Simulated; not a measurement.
Method: DFT PBE, scalar-relativistic, plane waves, PAW. Settings: cutoff 420 eV, Γ-centred meshes spaced at most about 0.3 Å⁻¹, and about 0.25 Å⁻¹ or finer for metals (2π included), Gaussian smearing. No spin polarisation.

Each guess is relaxed in cell and atoms at zero pressure, on a coarse mesh first where it starts far from rest and then on a converged one. The steps can't lower the symmetry of the start, but it can rise. Energies are static (0 K, no zero-point motion).

Two unrelaxed guesses for Al3H:

Guess 1.

```yaml
crystal:
  lattice:
    - [5.16422, 0.00000, 0.00000]
    - [-2.58211, 4.47234, 0.00000]
    - [0.00000, 0.00000, 4.13975]
  atoms:
    - { symbol: Al, position: [0.14971, 0.29943, 0.75000] }
    - { symbol: Al, position: [0.85029, 0.14971, 0.25000] }
    - { symbol: Al, position: [0.85029, 0.70057, 0.25000] }
    - { symbol: Al, position: [0.14971, 0.85029, 0.75000] }
    - { symbol: Al, position: [0.70057, 0.85029, 0.75000] }
    - { symbol: Al, position: [0.29943, 0.14971, 0.25000] }
    - { symbol: H, position: [0.66667, 0.33333, 0.75000] }
    - { symbol: H, position: [0.33333, 0.66667, 0.25000] }
```

Guess 2.

```yaml
crystal:
  lattice:
    - [4.55209, 0.00000, 0.00000]
    - [-2.27604, 3.94222, 0.00000]
    - [0.00000, 0.00000, 3.66307]
  atoms:
    - { symbol: Al, position: [0.50000, 0.00000, 0.50000] }
    - { symbol: Al, position: [0.00000, 0.50000, 0.50000] }
    - { symbol: Al, position: [0.50000, 0.50000, 0.50000] }
    - { symbol: H, position: [0.00000, 0.00000, 0.00000] }
```

Problem. Which guess leads to the lower structure, and by how much?

Solution. Guess 1 ends lower, by 248 meV/atom. Guess 1: P6_3/mmc at 12.0 Å³/atom → P6_3/mmc (Ni3Sn (D0_19) type) at 14.7 Å³/atom; Guess 2: P6/mmm at 16.4 Å³/atom → P6/mmm at 16.8 Å³/atom. Counting Al atoms around H (those within 1.25 times the shortest such distance or 1.15 times the sum of covalent radii; a plus sign parts nearer from farther groups; the shortest distance is added where it is long for a bond), the end of guess 1 has H 6+6 from 2.6 Å and the end of guess 2 has H 12 from 3.0 Å. End of guess 1. Conventional cell: a = 5.718 Å, c = 4.163 Å. Al is surrounded by 2 H at 2.60 Å, 6 Al at 2.69–2.72 Å, 2 H at 2.86 Å and 2 Al at 3.03 Å; around H lie 6 Al at 2.60 Å and 6 Al at 2.86 Å (long contacts). End of guess 2. Conventional cell: a = 5.383 Å, c = 2.681 Å. Around Al lie 6 Al at 2.68–2.69 Å and 4 H at 3.01 Å; H is surrounded by 2 H at 2.68 Å and 12 Al at 3.01 Å (long contacts).

Cells without such a test can be saddle points. Shaken at random and relaxed again, the end of guess 2 falls into a cell with space group Pma2 (No. 28), 0.55 eV/atom lower, so it is a saddle point or a shallow minimum. Neither end is the lowest form computed: that has space group Pmmn (No. 59) and lies 0.31 eV/atom below the better end. Even the lowest of the cells shown lies +0.47 eV/atom against the elements. With hydrogen, zero-point motion can shift such differences by 10 meV/atom or more. Some structure types and database cells were kept out of the candidates from the start, so a known form may be missing.
